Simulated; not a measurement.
An input (plane waves, PAW) for YbMn2Ge2 (ThCr2Si2-type structure) that has something wrong with it:

```yaml
crystal:
  lattice:
    - [0.0, 3.9477514908, 0.0]
    - [3.9477514908, 0.0, 0.0]
    - [3.9477514908, 3.9477514908, -10.8843285272]
  atoms:
    - { symbol: Yb, position: [3.3e-09, 3.3e-09, 0.9999999967] }
    - { symbol: Mn, position: [0.75, 0.25, 0.75], spin: 3.5 }
    - { symbol: Mn, position: [0.25, 0.75, 0.75], spin: 3.5 }
    - { symbol: Ge, position: [0.3797930373, 0.3797930373, 0.6202069627] }
    - { symbol: Ge, position: [0.6202069607, 0.6202069607, 0.3797930393] }
    - { symbol: Yb, position: [-3.3e-09, -3.3e-09, 0.5000000033] }
    - { symbol: Mn, position: [0.75, 0.25, 0.25], spin: -3.5 }
    - { symbol: Mn, position: [0.25, 0.75, 0.25], spin: -3.5 }
    - { symbol: Ge, position: [0.3797930393, 0.3797930393, 0.1202069607] }
    - { symbol: Ge, position: [0.6202069627, 0.6202069627, 0.8797930373] }
basis:
  ecutwfc: 420
  ecutrho_ratio: 4
kpoints:
  mp_grid: { grid: [10, 10, 5] }
hamiltonian:
  xc: pbe
scf:
  occupations: { method: gaussian, width: 0.05 }
  NELM: 400
  max_iter: 100
output:
  forces: true
  stress: true
magnetization:
  spin_polarized: true
```

Launched as:
```sh
dft run input.yaml --threads 4 --pin off --max-ram 7168MiB --backend cpu --events-out ev --progress --plain --runs-dir out
```

What is wrong with it?

A keyword of another program. Against the sound input: scf.NELM: 400 (the cap on iterations is only a precaution).

What the program printed:

```
Error: YAML parse error: error: line 26 column 3: unknown field `NELM`, expected one of max_iter, algorithm, n_extra_bands, self_checks, convergence, lower_state_search, omitted_lower_state_checks, lower_solution_reach, mixing, occupations, eigensolver, initial_density, exx
  --> <input>:26:3
   |
```

The input was refused before any iteration. Run time: 0.02 s on 4 threads of Arm Neoverse V2, on a shared host, peak memory 0.022 GiB. The run before the change (PBE, 420 eV, 10×10×5 mesh) gave:

| run | P (GPa) | gap on the mesh (eV) | cell moment (μB) | largest force component (eV/Å) |
| --- | --- | --- | --- | --- |
| sound | 0.0 | metal | 0.00 | 0.008 |

The two runs also differ in their start: the sound one had the moments 0.00, 2.39, 2.39, 0.00, 0.00, 0.00, -2.39, -2.39, 0.00, 0.00 μB typed, and went on from the state of an earlier run.

The start was a prototype's sites filled with these elements; the Crystallography Open Database holds the compound in this structure.

Of that run: Without a U the 4f levels of Yb lie too near the Fermi level, so their share of the states there, and what hangs on it, is overstated. The run wasn't fully tested for a lower electronic state.
